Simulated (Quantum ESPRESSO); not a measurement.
# ZrB (Pmm2) in Quantum ESPRESSO: convergence with wavefunction cutoff

Aim: find how far wavefunction cutoff must go before the results for ZrB settle, at PBEsol. This setting moves, with any that are tied to it; all else stays.

Everything below comes from runs of Quantum ESPRESSO 7.5. Logs are shortened: lines on timing, memory, paths and dates and some standing lists are left out, and cuts for length are marked.

**1. Starting point**

It takes space group Pmm2 (No. 25, orthorhombic). Conventional cell: a = 3.306 Å, b = 3.355 Å, c = 2.943 Å, α = 90.00°, β = 90.00°, γ = 90.00°. Zr (site symmetry mm2) is surrounded by 8 B at 2.60 to 2.99 Å and 2 Zr at 2.94 Å. B (site symmetry mm2) is surrounded by 8 Zr at 2.60 to 2.99 Å and 2 B at 2.94 Å.

The cell was built by a generator and needn't be a form met in nature.

**2. With wavefunction cutoff 30 Ry**

Input file pw.in:

```
&CONTROL
  calculation = 'scf'
  prefix = 'pwscf'
  outdir = './tmp'
  pseudo_dir = './pseudo'
  tprnfor = .true.
  tstress = .true.
  disk_io = 'nowf'
/
&SYSTEM
  ibrav = 0
  nat = 2
  ntyp = 2
  ecutwfc = 30
  nbnd = 13
  occupations = 'smearing'
  smearing = 'mp'
  degauss = 0.00734986
/
&ELECTRONS
  conv_thr = 4d-10
  electron_maxstep = 120
  mixing_beta = 0.5
/
ATOMIC_SPECIES
Zr    91.2240 Zr.upf
B     10.8100 B.upf
CELL_PARAMETERS angstrom
   3.3062878900    0.0000000000    0.0000000000
   0.0000000000    3.3548418900    0.0000000000
   0.0000000000    0.0000000000    2.9433425900
ATOMIC_POSITIONS crystal
Zr     0.0000000000    0.5000000000    0.1430201400
B      0.5000000000    0.0000000000    0.7684669200
K_POINTS automatic
8 8 9 0 0 0
```

Potentials or basis: PseudoDojo 0.4.1 SR PBEsol standard.

On the command line:

```bash
$ OMP_NUM_THREADS=1 pw.x -in pw.in > pw.out
```

It took 12 s on 1 thread of Arm Neoverse V1, shared host; peak memory 0.05 GiB.

Results:

* Free energy: -1453.5320 eV
* Pressure: -55.6 GPa
* Largest force: 0.193 eV/Å
* Band gap on the k mesh: none (metal or under the smearing width)

**3. With wavefunction cutoff 38 Ry**

Changes to pw.in since step 2:

```diff
@@ -13,3 +13,3 @@
   ntyp = 2
-  ecutwfc = 30
+  ecutwfc = 38
   nbnd = 13
```

Potentials or basis: PseudoDojo 0.4.1 SR PBEsol standard.

On the command line:

```bash
$ OMP_NUM_THREADS=1 pw.x -in pw.in > pw.out
```

It took 17 s on 1 thread of Arm Neoverse V1, shared host; peak memory 0.05 GiB.

What came out:

```
Free energy            : -1455.4039 eV
Pressure               : -35.5 GPa
Largest force          : 0.233 eV/Å
Band gap on the k mesh : none (metal or under the smearing width)
```

**4. With wavefunction cutoff 46 Ry**

Changes to pw.in since step 3:

```diff
@@ -13,3 +13,3 @@
   ntyp = 2
-  ecutwfc = 38
+  ecutwfc = 46
   nbnd = 13
```

On the command line:

```bash
$ OMP_NUM_THREADS=1 pw.x -in pw.in > pw.out
```

Run time: 25 s. Hardware: 1 thread of Arm Neoverse V1, shared host; peak memory 0.06 GiB.

Results:

```yaml
Free_energy: -1455.9971 eV
Pressure: -24.8 GPa
Largest_force: 0.208 eV/Å
Band_gap_on_the_k_mesh: none (metal or under the smearing width)
```

**5. With wavefunction cutoff 53 Ry**

Changes to pw.in since step 4:

```diff
@@ -13,3 +13,3 @@
   ntyp = 2
-  ecutwfc = 46
+  ecutwfc = 53
   nbnd = 13
```

On the command line:

```bash
$ OMP_NUM_THREADS=1 pw.x -in pw.in > pw.out
```

Run time: 27 s. Hardware: 1 thread of Arm Neoverse V1, shared host; peak memory 0.07 GiB.

Results:

```yaml
Free_energy: -1456.1330 eV
Pressure: -21.1 GPa
Largest_force: 0.214 eV/Å
Band_gap_on_the_k_mesh: none (metal or under the smearing width)
```

**6. With wavefunction cutoff 61 Ry**

Changes to pw.in since step 5:

```diff
@@ -13,3 +13,3 @@
   ntyp = 2
-  ecutwfc = 53
+  ecutwfc = 61
   nbnd = 13
```

Potentials or basis: PseudoDojo 0.4.1 SR PBEsol standard.

On the command line:

```bash
$ OMP_NUM_THREADS=1 pw.x -in pw.in > pw.out
```

Run time: 31 s. Hardware: 1 thread of Arm Neoverse V1, shared host; peak memory 0.08 GiB.

It converged, with:

```
Free energy            : -1456.1683 eV
Pressure               : -19.9 GPa
Largest force          : 0.212 eV/Å
Band gap on the k mesh : none (metal or under the smearing width)
```

**7. With wavefunction cutoff 68 Ry**

Changes to pw.in since step 6:

```diff
@@ -13,3 +13,3 @@
   ntyp = 2
-  ecutwfc = 61
+  ecutwfc = 68
   nbnd = 13
```

On the command line:

```bash
$ OMP_NUM_THREADS=1 pw.x -in pw.in > pw.out
```

Run time: 48 s. Hardware: 1 thread of Arm Neoverse V1, shared host; peak memory 0.09 GiB.

It converged, with:

```yaml
Free_energy: -1456.1735 eV
Pressure: -19.6 GPa
Largest_force: 0.212 eV/Å
Band_gap_on_the_k_mesh: none (metal or under the smearing width)
```

**8. With wavefunction cutoff 76 Ry**

Changes to pw.in since step 7:

```diff
@@ -13,3 +13,3 @@
   ntyp = 2
-  ecutwfc = 68
+  ecutwfc = 76
   nbnd = 13
```

On the command line:

```bash
$ OMP_NUM_THREADS=1 pw.x -in pw.in > pw.out
```

Run time: 50 s. Hardware: 1 thread of Arm Neoverse V1, shared host; peak memory 0.1 GiB.

Results (log left out):

```
Free energy            : -1456.1749 eV
Pressure               : -19.6 GPa
Largest force          : 0.212 eV/Å
Band gap on the k mesh : none (metal or under the smearing width)
```

**9. With wavefunction cutoff 91 Ry**

Changes to pw.in since step 8:

```diff
@@ -13,3 +13,3 @@
   ntyp = 2
-  ecutwfc = 76
+  ecutwfc = 91
   nbnd = 13
```

Potentials or basis: PseudoDojo 0.4.1 SR PBEsol standard.

On the command line:

```bash
$ OMP_NUM_THREADS=1 pw.x -in pw.in > pw.out
```

It took 69 s on 1 thread of Arm Neoverse V1, shared host; peak memory 0.12 GiB.

Results (log left out):

| Property | Result |
| --- | --- |
| Free energy | -1456.1754 eV |
| Pressure | -19.6 GPa |
| Largest force | 0.212 eV/Å |
| Band gap on the k mesh | none (metal or under the smearing width) |

**10. With wavefunction cutoff 114 Ry**

Changes to pw.in since step 9:

```diff
@@ -13,3 +13,3 @@
   ntyp = 2
-  ecutwfc = 91
+  ecutwfc = 114
   nbnd = 13
```

Potentials or basis: PseudoDojo 0.4.1 SR PBEsol standard.

On the command line:

```bash
$ OMP_NUM_THREADS=1 pw.x -in pw.in > pw.out
```

pw.out:

```text
This program is part of the open-source Quantum ESPRESSO suite
     for quantum simulation of materials; please cite
[... 9 lines left out ...]
     --------------------
     sticks:   dense  smooth     PW     G-vecs:    dense   smooth      PW
     Sum        1445    1445    421                36265    36265    5749

     Using Slab Decomposition

     bravais-lattice index     =            0
     lattice parameter (alat)  =       6.2480  a.u.
     unit-cell volume          =     220.3181 (a.u.)^3
     number of atoms/cell      =            2
     number of atomic types    =            2
     number of electrons       =        15.00
     number of Kohn-Sham states=           13
     kinetic-energy cutoff     =     114.0000  Ry
     charge density cutoff     =     456.0000  Ry
     scf convergence threshold =      4.0E-10
     mixing beta               =       0.5000
     number of iterations used =            8  plain     mixing
     Exchange-correlation= PBESOL
                           (   1   4  10   8   0   0   0)

     celldm(1)=   6.247979  celldm(2)=   0.000000  celldm(3)=   0.000000
     celldm(4)=   0.000000  celldm(5)=   0.000000  celldm(6)=   0.000000

     crystal axes: (cart. coord. in units of alat)
               a(1) = (   1.000000   0.000000   0.000000 )
               a(2) = (   0.000000   1.014685   0.000000 )
               a(3) = (   0.000000   0.000000   0.890226 )

     reciprocal axes: (cart. coord. in units 2 pi/alat)
               b(1) = (  1.000000  0.000000  0.000000 )
               b(2) = (  0.000000  0.985527  0.000000 )
               b(3) = (  0.000000  0.000000  1.123311 )

     PseudoPot. # 1 for Zr read from file:
     Zr.upf
     Pseudo is Norm-conserving + core correction, Zval = 12.0
     Generated using ONCVPSP code by D. R. Hamann
     Using radial grid of 1604 points,  6 beta functions with:
                l(1) =   0
                l(2) =   0
                l(3) =   1
                l(4) =   1
                l(5) =   2
                l(6) =   2

     PseudoPot. # 2 for B  read from file:
     B.upf
     Pseudo is Norm-conserving + core correction, Zval =  3.0
     Generated using ONCVPSP code by D. R. Hamann
     Using radial grid of 1534 points,  4 beta functions with:
                l(1) =   0
                l(2) =   0
                l(3) =   1
                l(4) =   1

     atomic species   valence    mass     pseudopotential
     Zr               12.00    91.22400     Zr( 1.00)
     B                 3.00    10.81000     B ( 1.00)

      4 Sym. Ops. (no inversion) found

   Cartesian axes

     site n.     atom                  positions (alat units)
         1        Zr     tau(   1) = (   0.0000000   0.5073427   0.1273202  )
         2        B      tau(   2) = (   0.5000000   0.0000000   0.6841090  )

     number of k points=   125  Methfessel-Paxton smearing, width (Ry)=  0.0073

     Number of k-points >= 100: set verbosity='high' to print them.

     Dense  grid:    36265 G-vectors     FFT dimensions: (  45,  45,  40)

     Initial potential from superposition of free atoms

     starting charge      14.9976, renormalised to      15.0000
     Starting wfcs are   14 randomized atomic wfcs

     Self-consistent Calculation

     iteration #  1     ecut=   114.00 Ry     beta= 0.50
     Davidson diagonalization with overlap
     ethr =  1.00E-02,  avg # of iterations =  2.2

     Threshold (ethr) on eigenvalues was too large:
     Diagonalizing with lowered threshold

     Davidson diagonalization with overlap
     ethr =  9.29E-04,  avg # of iterations =  1.0

     total energy              =    -106.97346375 Ry
     estimated scf accuracy    <       0.13881355 Ry

     iteration #  2     ecut=   114.00 Ry     beta= 0.50
     Davidson diagonalization with overlap
     ethr =  9.25E-04,  avg # of iterations =  2.0

     total energy              =    -107.01346308 Ry
     estimated scf accuracy    <       0.09577933 Ry

     iteration #  3     ecut=   114.00 Ry     beta= 0.50
     Davidson diagonalization with overlap
     ethr =  6.39E-04,  avg # of iterations =  1.0

     total energy              =    -107.02620957 Ry
     estimated scf accuracy    <       0.00263999 Ry

     iteration #  4     ecut=   114.00 Ry     beta= 0.50
     Davidson diagonalization with overlap
     ethr =  1.76E-05,  avg # of iterations =  2.6

     total energy              =    -107.02686959 Ry
     estimated scf accuracy    <       0.00048188 Ry

     iteration #  5     ecut=   114.00 Ry     beta= 0.50
     Davidson diagonalization with overlap
     ethr =  3.21E-06,  avg # of iterations =  1.6

     total energy              =    -107.02693927 Ry
     estimated scf accuracy    <       0.00001580 Ry

     iteration #  6     ecut=   114.00 Ry     beta= 0.50
     Davidson diagonalization with overlap
     ethr =  1.05E-07,  avg # of iterations =  2.4

     total energy              =    -107.02694205 Ry
     estimated scf accuracy    <       0.00000063 Ry

     iteration #  7     ecut=   114.00 Ry     beta= 0.50
     Davidson diagonalization with overlap
     ethr =  4.20E-09,  avg # of iterations =  2.8

     total energy              =    -107.02694215 Ry
     estimated scf accuracy    <       0.00000013 Ry

     iteration #  8     ecut=   114.00 Ry     beta= 0.50
     Davidson diagonalization with overlap
     ethr =  8.50E-10,  avg # of iterations =  2.0

     total energy              =    -107.02694217 Ry
     estimated scf accuracy    <          2.2E-09 Ry

     iteration #  9     ecut=   114.00 Ry     beta= 0.50
     Davidson diagonalization with overlap
     ethr =  1.45E-11,  avg # of iterations =  3.4

     total energy              =    -107.02694217 Ry
     estimated scf accuracy    <          1.1E-09 Ry

     iteration # 10     ecut=   114.00 Ry     beta= 0.50
     Davidson diagonalization with overlap
     ethr =  7.04E-12,  avg # of iterations =  1.6

     End of self-consistent calculation

     Number of k-points >= 100: set verbosity='high' to print the bands.

     the Fermi energy is    11.7874 ev

!    total energy              =    -107.02694218 Ry
     estimated scf accuracy    <          1.2E-11 Ry
     smearing contrib. (-TS)   =       0.00004119 Ry
     internal energy E=F+TS    =    -107.02698337 Ry

     The total energy is F=E-TS. E is the sum of the following terms:
     one-electron contribution =     -19.43827800 Ry
     hartree contribution      =      15.51363883 Ry
     xc contribution           =     -22.10212475 Ry
     ewald contribution        =     -81.00021945 Ry

     convergence has been achieved in  10 iterations

     Forces acting on atoms (cartesian axes, Ry/au):

     atom    1 type  1   force =     0.00000000    0.00000000    0.00822951
     atom    2 type  2   force =     0.00000000    0.00000000   -0.00822951

     Total force =     0.011638     Total SCF correction =     0.000002

     Computing stress (Cartesian axis) and pressure

          total   stress  (Ry/bohr**3)                   (kbar)     P=     -195.70
  -0.00133171   0.00000000   0.00000000         -195.90        0.00        0.00
   0.00000000  -0.00123522   0.00000000            0.00     -181.71        0.00
   0.00000000   0.00000000  -0.00142402            0.00        0.00     -209.48

=------------------------------------------------------------------------------=
   JOB DONE.
=------------------------------------------------------------------------------=
```

Wall time 1.7 min (1 thread of Arm Neoverse V1, shared host); peak memory 0.17 GiB.

Results:

```yaml
Free_energy: -1456.1757 eV
Pressure: -19.6 GPa
Largest_force: 0.212 eV/Å
Band_gap_on_the_k_mesh: none (metal or under the smearing width)
```

**11. The series at a glance**

```tsv
wavefunction cutoff	energy less the tightest run, at zero smearing (meV/atom)	pressure (GPa)	largest force (eV/Å)	SCF cycles	CPU time (s)	peak memory (GiB)
30 Ry	1321.88	-55.62	0.193	9	12	0.05
38 Ry	385.94	-35.47	0.233	10	17	0.05
46 Ry	89.31	-24.75	0.208	10	25	0.06
53 Ry	21.37	-21.11	0.214	10	27	0.07
61 Ry	3.72	-19.85	0.212	10	31	0.08
68 Ry	1.11	-19.63	0.212	10	48	0.09
76 Ry	0.43	-19.58	0.212	10	50	0.1
91 Ry	0.18	-19.57	0.212	10	69	0.12
114 Ry	0.00	-19.57	0.212	10	100	0.17
```

Against the tightest run, the energy stays within 1 meV/atom from 76 Ry on; the pressure stays within 0.1 GPa from 68 Ry on; the largest force stays within 0.005 eV/Å from 46 Ry on. The tightest run that finished is the yardstick and may itself not be fully converged.

Caveats: so large a pressure means that the cell lies far from this level's equilibrium, or that cutoff or potentials fall short.
